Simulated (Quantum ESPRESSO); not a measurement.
The system is TiS.

```xyz
2
Lattice="3.6087 0.0000 0.0000 -1.8043 3.1252 0.0000 0.0000 0.0000 3.5219" Properties=species:S:1:pos:R:3 pbc="T T T"
Ti    0.0000    0.0000    0.0000
S     1.8043    1.0417    1.7609
```

The cell comes from a database or a generator and needn't be the stable form of this composition.

Base run:

| Item | Value |
| --- | --- |
| Program | Quantum ESPRESSO 7.5 |
| Functional | RPBE |
| Potentials or basis | PseudoDojo 0.4.1 SR PBE standard |
| Cutoff | 1143 eV |
| Density cutoff | 4572 eV |
| k mesh | 6 × 6 × 5 |
| Occupations | gaussian, width 0.05 eV |
| Spin | collinear spin, ferromagnetic start |
| Starting moments | [2.0, 0.0] μB |
| Hubbard terms | Ti d U = 7 eV |

Its results: band gap on the k mesh none (metal or under the smearing width); pressure 1.9 GPa; net moment 2.00 μB per cell; site moments Ti +1.76; S -0.22 μB.

Question: The run is repeated on the same cell with these changes: functional from RPBE to PW91. What comes out?

Answer: Band gap on the k mesh none (metal or under the smearing width); pressure -0.4 GPa; net moment 2.00 μB per cell; site moments Ti +1.75; S -0.21 μB.

PW91 binds more tightly than RPBE, so the same cell stands under less pressure.

Caveats: the potentials were made for another functional, which shifts forces and pressure.

Wall-clock times with 2 atoms in the input: PW91+U single point, 22 s; RPBE+U single point, 23 s. They ran on 2 MPI ranks of Arm Neoverse V2. Launch command: `OMP_NUM_THREADS=1 mpirun -n 2 pw.x -nk 2 -in pw.in > pw.out`. Each time covers all that its run computed. The hosts were shared with other jobs, which can slow a run.
